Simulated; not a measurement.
AlN (honeycomb monolayer), relaxed with r2SCAN, was run under altered settings. All numbers are computed, without spin polarisation but where a row says otherwise.

```yaml
crystal:
  lattice:
    - [3.10424, 0.00000, 0.00000]
    - [-1.55212, 2.68835, 0.00000]
    - [0.00000, 0.00000, 24.60000]
  atoms:
    - { symbol: Al, position: [0.33333, 0.66667, 0.33333] }
    - { symbol: N, position: [0.66667, 0.33333, 0.33333] }
```
Two periodic directions, a and b.

The base run's other keys:
```yaml
crystal:
  periodic: [true, true, false]
kpoints:
  mp_grid: { grid: [6, 6, 1] }
hamiltonian:
  xc: hse06
scf:
  occupations: { method: fixed }
  n_extra_bands: 4
```

It takes 12 iterations with 3983 plane waves at 420 eV and 7 k points, and leaves a mean stress of -0.17 N/m. The gap over this mesh is 4.078 eV. It ran on 4 threads of Arm Neoverse N1, with other jobs on the host.

Outcomes, with energy and stress as changes against the base:
```
                                 setting    outcome  ΔF (meV/atom)  Δ mean stress (N/m)  gap on the mesh (eV)  iterations  wall time
   PBE hybrid, exx coeff 0.1, unscreened  converged              –                 +1.0                 3.698          12       23 s
PBE hybrid, exx coeff 1.0, omega 0.3 1/Å  converged              –                 -4.3                 6.635          20       41 s
                   scf.mixing.beta: 0.05  converged            0.0                  0.0                 4.078          14       25 s
```
A dash marks a value that wasn't obtained or can't be compared. Stress is positive in compression. The base took 25 s.

- PBE hybrid, exx coeff 0.1, unscreened. That is 10 % exact exchange, at all ranges, against HSE06's 25 % screened at 0.208 1/Å. The mean stress moves by +1.0 N/m and the gap on the mesh by -0.380 eV (to 3.698). Totals of different functionals aren't comparable.
- PBE hybrid, exx coeff 1.0, omega 0.3 1/Å. That is 100 % exact exchange, screened with ω = 0.3 1/Å, against HSE06's 25 % screened at 0.208 1/Å. The mean stress moves by -4.3 N/m and the gap on the mesh by +2.557 eV (to 6.635). Totals of different functionals aren't comparable.

Within 1 meV an atom, 0.1 N/m and 0.005 eV of the base stay: scf.mixing.beta: 0.05.

The program warns that its thresholds are loose for a hybrid's stress.

The meshes of the hybrids are coarse, so their gaps aren't converged to the digits shown.
